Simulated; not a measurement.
The calculation used an electronic-structure code, DFT PBE, scalar-relativistic, plane waves, PAW. Settings: cutoff 420 eV, Γ-centred meshes spaced at most about 0.3 Å⁻¹, and about 0.25 Å⁻¹ or finer for metals (2π included), Gaussian smearing. Spin is collinear in cells that carry moments; the others ran without spin or lost their moments.

All energies are static (0 K, no zero-point motion).

Two relaxed structures of NiGe2O3:

A. (parallel moments up to 0.8 μB)

```cif
data_structure
_symmetry_space_group_name_H-M 'Immm'
_symmetry_Int_Tables_number 71
_cell_length_a 2.9557
_cell_length_b 4.0513
_cell_length_c 13.2939
_cell_angle_alpha 90.000
_cell_angle_beta 90.000
_cell_angle_gamma 90.000
_cell_volume 159.18
loop_
_atom_site_label
_atom_site_type_symbol
_atom_site_symmetry_multiplicity
_atom_site_Wyckoff_symbol
_atom_site_fract_x
_atom_site_fract_y
_atom_site_fract_z
_atom_site_occupancy
Ge1 Ge 4 i 0.00000 0.00000 0.63779 1
Ni1 Ni 2 a 0.00000 0.00000 0.00000 1
O1 O 2 d 0.00000 0.50000 0.00000 1
O2 O 4 j 0.00000 0.50000 0.59764 1
```

B. (no moments)

```cif
data_structure
_symmetry_space_group_name_H-M 'Amm2'
_symmetry_Int_Tables_number 38
_cell_length_a 2.8226
_cell_length_b 7.0697
_cell_length_c 7.5568
_cell_angle_alpha 90.000
_cell_angle_beta 90.000
_cell_angle_gamma 90.000
_cell_volume 150.80
loop_
_atom_site_label
_atom_site_type_symbol
_atom_site_symmetry_multiplicity
_atom_site_Wyckoff_symbol
_atom_site_fract_x
_atom_site_fract_y
_atom_site_fract_z
_atom_site_occupancy
Ni1 Ni 2 b 0.50000 0.50000 0.70878 1
Ge1 Ge 2 a 0.00000 0.50000 0.47478 1
Ge2 Ge 2 b 0.50000 0.50000 0.04181 1
O1 O 2 b 0.50000 0.50000 0.29128 1
O2 O 4 d 0.00000 0.32556 0.99167 1
```

Question: Which form is favoured at zero pressure, and by what margin per atom?

Answer: B is lower, by 58 meV/atom. A has space group Immm (No. 71), 13.3 Å³/atom and no gap on its mesh; B has space group Amm2 (No. 38), 12.6 Å³/atom and no gap. The shortest distance is 1.97 Å (Ni–O) in A and 1.89 Å (Ge–O) in B. Their magnetic states differ too. In A, Ge has 2 O at 2.09 Å and 2 O at 2.35 Å; around Ni lie 6 O at 1.97–2.03 Å; O on a site of symmetry mmm is surrounded by 2 Ni at 2.03 Å and 4 Ge at 2.35 Å; 1 more site not described. In B, around Ni lie 2 Ge at 2.26 Å and 1 Ge at 2.52 Å; around Ge on its first site lie 2 O at 1.98 Å, 2 Ni at 2.26 Å and 2 O at 2.31 Å; O on a site of symmetry mm2 is surrounded by 3 Ge at 1.89–1.98 Å; 2 more sites not described. Both come from invented guesses.

Weakly bound directions are ill-defined at this level, which has no dispersion term (Immm), and this can change margins and order among such cells. In such compounds of Ni a zero gap at this level may well be an artefact, since no Hubbard U is applied. A magnetic state wasn't ruled out in cells without spin, among them Amm2. The magnetic state reached may not be the lowest. Cells relaxed within their symmetry can be saddle points. Some types were kept out of the candidates beforehand, so the set may lack a known form.
